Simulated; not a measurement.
An ordered 8-atom cell of AlB3P4 on the zincblende lattice (Pmm2), relaxed with r2SCAN. Space group Pmm2 (No. 25), orthorhombic; a = 3.340 Å, b = 6.795 Å, c = 4.825 Å in the conventional setting, 13.69 Å³ an atom. B is surrounded by 4 P at 2.01–2.04 Å; P is surrounded by 3 B at 1.97–2.01 Å and 1 Al at 2.30 Å; B is surrounded by 4 P at 1.97–2.03 Å; P is surrounded by 4 B at 2.03–2.04 Å; Al is surrounded by 4 P at 2.26–2.30 Å; P is surrounded by 2 B at 2.03 Å and 2 Al at 2.26 Å.

```
CELL_PARAMETERS angstrom
3.34004 0.00000 0.00000
0.00000 6.79523 0.00000
0.00000 0.00000 4.82486
ATOMIC_POSITIONS crystal
B 0.00000 0.76816 0.99937
P 0.50000 0.77895 0.23101
B 0.50000 0.00000 0.49362
P 0.00000 0.00000 0.73201
B 0.00000 0.23184 0.99937
P 0.50000 0.22105 0.23101
Al 0.50000 0.50000 0.49961
P 0.00000 0.50000 0.81402
```

3 runs of a PAW code on this cell differ in the functional (and in the settings that go with it). Levels are in eV from each run's valence top; v1 is the last filled band, c1 the first empty one.

Run A, mean stress -0.8 GPa (compression positive):

| point | v4 | v3 | v2 | v1 | c1 | c2 |
| --- | --- | --- | --- | --- | --- | --- |
| Γ | -1.96 | -0.72 | -0.49 | 0.00 | 1.19 | 1.59 |
| X | -4.11 | -4.09 | -3.06 | -1.72 | 1.20 | 1.59 |
| S | -4.73 | -4.26 | -4.06 | -3.24 | 1.94 | 3.19 |
| Y | -2.93 | -2.28 | -1.45 | 0.00 | 2.00 | 2.50 |
| Z | -2.80 | -2.37 | -1.90 | -0.58 | 1.57 | 2.15 |
| U | -2.89 | -2.46 | -2.29 | -1.55 | 2.52 | 3.95 |

Run B, mean stress -0.9 GPa (compression positive):

| point | v4 | v3 | v2 | v1 | c1 | c2 |
| --- | --- | --- | --- | --- | --- | --- |
| Γ | -1.98 | -0.71 | -0.48 | 0.00 | 1.90 | 2.31 |
| X | -4.14 | -4.12 | -3.08 | -1.74 | 1.90 | 2.30 |
| S | -4.76 | -4.30 | -4.09 | -3.27 | 2.64 | 3.91 |
| Y | -2.96 | -2.29 | -1.45 | -0.01 | 2.72 | 3.22 |
| Z | -2.83 | -2.38 | -1.91 | -0.60 | 2.28 | 2.86 |
| U | -2.91 | -2.47 | -2.30 | -1.57 | 3.23 | 4.67 |

Run C, mean stress 0.0 GPa (compression positive):

| point | v4 | v3 | v2 | v1 | c1 | c2 |
| --- | --- | --- | --- | --- | --- | --- |
| Γ | -1.91 | -0.73 | -0.48 | 0.00 | 0.67 | 1.04 |
| X | -3.98 | -3.97 | -2.99 | -1.68 | 0.77 | 1.04 |
| S | -4.59 | -4.13 | -3.96 | -3.14 | 1.43 | 2.62 |
| Y | -2.88 | -2.27 | -1.42 | -0.01 | 1.43 | 1.96 |
| Z | -2.73 | -2.34 | -1.87 | -0.56 | 0.98 | 1.58 |
| U | -2.83 | -2.41 | -2.25 | -1.51 | 1.93 | 3.44 |

Task: Match the runs to r2SCAN, HSE06, PBE0.

Result: A is HSE06, B is PBE0, C is r2SCAN. In order of the gap: r2SCAN 0.66, HSE06 1.18, PBE0 1.89 eV. The stress vanishes for r2SCAN, which relaxed the cell.

Spin-unpolarised throughout. Whether this structure exists isn't addressed.

The program warns that its thresholds are loose for a hybrid's stress.

The meshes of the hybrids are coarse, so their gaps aren't converged to the digits shown.

Wall times with 8 atoms in the input: PBE band structure, 7.5 s; r2SCAN single point, 11 s; PBE relaxation, 31 s; r2SCAN relaxation, 39 s; HSE06 single point, 43 s; PBE0 single point, 46 s. They ran on 4 threads of Arm Neoverse V2. Launch command: `dft run input.yaml --threads 4 --pin off --max-ram 6451MiB --backend cpu --events-out ev --progress --plain --runs-dir out`. This isn't a like-for-like benchmark. The hosts were shared, so the times are rough. The program was a development build.
